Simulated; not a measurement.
Relaxing Sn3Ir

Level of theory: DFT PBE, scalar-relativistic, plane waves, PAW. Cutoff 420 eV, Γ-centred k mesh, Gaussian smearing, no spin polarisation in the final step.

The start puts Sn3Ir on the ReO3 structure type (Pm-3m, No. 221), with Ir in place of Re, Sn in place of O, at a guessed volume.

```
CELL_PARAMETERS angstrom
4.85466 0.00000 0.00000
0.00000 4.85466 0.00000
0.00000 0.00000 4.85466
ATOMIC_POSITIONS crystal
Sn 0.50000 0.00000 0.00000
Sn 0.00000 0.50000 0.00000
Sn 0.00000 0.00000 0.50000
Ir 0.00000 0.00000 0.00000
```

Steps on the 4×4×4 mesh (4 atoms). 5 of 5 steps are shown, and the free energy counts from the last. Trial steps that were taken back and renewals of the plane-wave basis can be among the rows.

```
step  ΔF (meV/atom) V (Å³/atom) P (GPa)
   1          337.2        28.60    18.32
   2           42.5        32.99     4.98
   3            5.6        35.00     1.21
   4            3.1        35.69     0.12
   5            0.0        35.69     0.16
```

A final relaxation ran on a 10×10×10 mesh. The relaxed crystal, Pm-3m (No. 221):

Space group Pm-3m (No. 221). a = 5.218 Å, b = 5.218 Å, c = 5.218 Å, α = 90.00°, β = 90.00°, γ = 90.00°
| atom | site | symmetry | x | y | z |
| --- | --- | --- | --- | --- | --- |
| Sn | 3d | 4/mm.m | 0.5000 | 0.0000 | 0.0000 |
| Ir | 1a | m-3m | 0.0000 | 0.0000 | 0.0000 |

```
Volume per atom          : 35.51 Å³
Density                  : 6.41 g/cm³
Energy over the elements : 0.42 eV/atom
Gap on the 10×10×10 mesh : 0 eV (a metal)
```

Formation energies are uncorrected and refer to the elements' standard structures at the same level.

The final run used a 10×10×10 mesh on its 4-atom cell and 0.10 eV smearing. For metals, differences of a few meV/atom aren't resolved. Spin–orbit coupling is left out.

Symmetry constrained the relaxation, so the result can be a saddle point.

Cost: 3 runs of about 0.72 core-minutes in all, on Intel Xeon 6975P-C (Granite Rapids) (shared hosts).